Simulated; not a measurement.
All numbers below come from DFT PBE, scalar-relativistic, plane waves, PAW. Settings: cutoff 420 eV, Γ-centred meshes spaced at most about 0.3 Å⁻¹, and about 0.25 Å⁻¹ or finer for metals (2π included), Gaussian smearing. No spin polarisation in the final relaxations.

Temperature and zero-point effects are left out. All come from trial cells, and lower structures may exist.

Question: Which of these relaxed structures of Zr2TiB2 is the lowest in energy?
1.

```
CELL_PARAMETERS angstrom
6.22419 0.00000 0.00000
0.00000 3.57021 0.00000
-1.26169 0.00000 6.42577
ATOMIC_POSITIONS crystal
Zr 0.55850 0.50000 0.73698
Zr 0.00000 0.50000 0.50000
Zr 0.44150 0.50000 0.26302
Zr 0.00000 0.50000 0.00000
Ti 0.75298 0.00000 0.14171
Ti 0.24702 0.00000 0.85829
B 0.65464 0.00000 0.49406
B 0.14735 0.00000 0.27021
B 0.85265 0.00000 0.72979
B 0.34536 0.00000 0.50594
```

2.

```
CELL_PARAMETERS angstrom
3.15485 0.00000 0.00000
-1.57742 2.73218 0.00000
0.00000 0.00000 8.53931
ATOMIC_POSITIONS crystal
Zr 0.00000 0.00000 0.79389
Zr 0.00000 0.00000 0.20611
Ti 0.66667 0.33333 0.50000
B 0.33333 0.66667 0.00000
B 0.66667 0.33333 0.00000
```

3.

```
CELL_PARAMETERS angstrom
4.12311 0.00000 0.00000
-2.06156 3.57072 0.00000
0.00000 0.00000 5.12408
ATOMIC_POSITIONS crystal
Zr 0.33333 0.66667 0.30098
Zr 0.66667 0.33333 0.69902
Ti 0.00000 0.00000 0.00000
B 0.33333 0.66667 0.79802
B 0.66667 0.33333 0.20198
```

4.

```
CELL_PARAMETERS angstrom
3.00915 0.00000 0.00000
0.00000 3.00915 0.00000
0.00000 0.00000 8.59276
ATOMIC_POSITIONS crystal
Zr 0.50000 0.50000 0.72252
Zr 0.50000 0.50000 0.27748
Ti 0.00000 0.00000 0.00000
B 0.50000 0.00000 0.50000
B 0.00000 0.50000 0.50000
```

Answer: 2. It has space group P-6m2 (No. 187); the next, 1, with space group P2/m (No. 10), lies 131 meV/atom higher. Counting B atoms around Ti and Zr (those within 1.25 times the shortest such distance or 1.15 times the sum of covalent radii; a plus sign parts nearer from farther groups; the shortest distance is added where it is long for a bond; a slash parts the counts of unlike sites), the lowest has Zr 6, Ti 8+12 from 4.3 Å and the next has Zr 4/6/8, Ti 2+1. The lowest holds B–B nets (shortest 1.82 Å); the next holds B–B units of three or more atoms (shortest 1.78 Å).

Cells relaxed within their symmetry can be saddle points. The P-6m2 cell of Zr2TiB2 came from shaking the P4/mmm one. Some candidate types were left out of the draw beforehand, so a known form may be missing.

Time and hardware: 4 of the runs behind this (PBE cell relaxation; inputs of 5 to 10 atoms) needed 45 s to 5.4 min of wall time each, on one thread of Arm Neoverse V2. Launch command: `dft run input.yaml --threads 1 --pin off --max-ram 2560MiB --backend cpu --events-out ev --progress --plain --runs-dir out`. The hosts were shared, and the program was a development build.
